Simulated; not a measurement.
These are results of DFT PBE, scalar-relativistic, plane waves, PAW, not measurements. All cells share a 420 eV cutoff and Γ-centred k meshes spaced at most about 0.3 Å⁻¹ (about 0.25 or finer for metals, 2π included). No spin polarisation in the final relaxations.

All energies are static (0 K, no zero-point motion). All come from trial cells, and lower structures may exist.

Question: Order these relaxed structures of Sn₂TeS₃ by energy, lowest first, with the energy over the lowest of them.
A. Space group P-3m1 (No. 164), trigonal, a = 4.324 Å, c = 8.968 Å. Sn has 6 S at 2.91–2.94 Å; Te has 6 S at 2.88 Å; around S on a site of symmetry -3m lie 6 Sn at 2.94 Å; S on a site of symmetry 3m is surrounded by 3 Te at 2.88 Å and 3 Sn at 2.91 Å.
B. Space group P-3m1 (No. 164), trigonal, a = 5.130 Å, c = 7.754 Å. Sn is surrounded by 3 S at 2.80 Å and 3 Te at 3.32 Å; Te is surrounded by 6 Sn at 3.32 Å; S has 4 S at 2.57 Å and 2 Sn at 2.80 Å.
C. Space group P6/mmm (No. 191), hexagonal, a = 7.057 Å, c = 3.518 Å. Around Sn lie 6 S at 2.69 Å; Te has 2 Te at 3.52 Å and 12 S at 3.94 Å; around S lie 4 Sn at 2.69 Å, 6 S at 3.52–3.53 Å and 4 Te at 3.94 Å.
D. Space group R-3m (No. 166), trigonal, a = 7.485 Å, c = 10.955 Å. Sn has 3 S at 2.67 Å and 1 Te at 3.39 Å; around Te lie 6 S at 2.83 Å and 2 Sn at 3.39 Å; S has 2 Sn at 2.67 Å and 2 Te at 2.83 Å.

Answer: A (0 meV/atom), D (113 meV/atom), C (172 meV/atom), B (198 meV/atom). Forms: A P-3m1; D R-3m; C P6/mmm; B P-3m1. Counting S or Te atoms around Sn (for each partner element, those within 1.25 times its shortest distance or 1.15 times the sum of covalent radii, where it is the nearest in units of that sum or under 1.3; the shortest distance is added where it exceeds 1.18 times the sum of covalent radii): A has Sn 6 from 2.9 Å; D has Sn 4; C has Sn 6; B has Sn 6.

Spin–orbit coupling, which can matter for Te, is left out. A magnetic state wasn't ruled out in cells without spin, among them P6/mmm. Cells relaxed within their symmetry can be saddle points. Some structure types and database cells were kept out of the candidates from the start, so a known form may be missing.

Timing: 4 of the runs behind this (PBE cell relaxation; inputs of 6 atoms) needed 4.6 to 9 min of wall time each, on one thread of Intel Xeon at 2.5 GHz (Skylake/Cascade Lake). Launch command: `dft run input.yaml --threads 1 --pin off --max-ram 2560MiB --backend cpu --events-out ev --progress --plain --runs-dir out`. The hosts were shared, so the times are rough. The program was a development build.
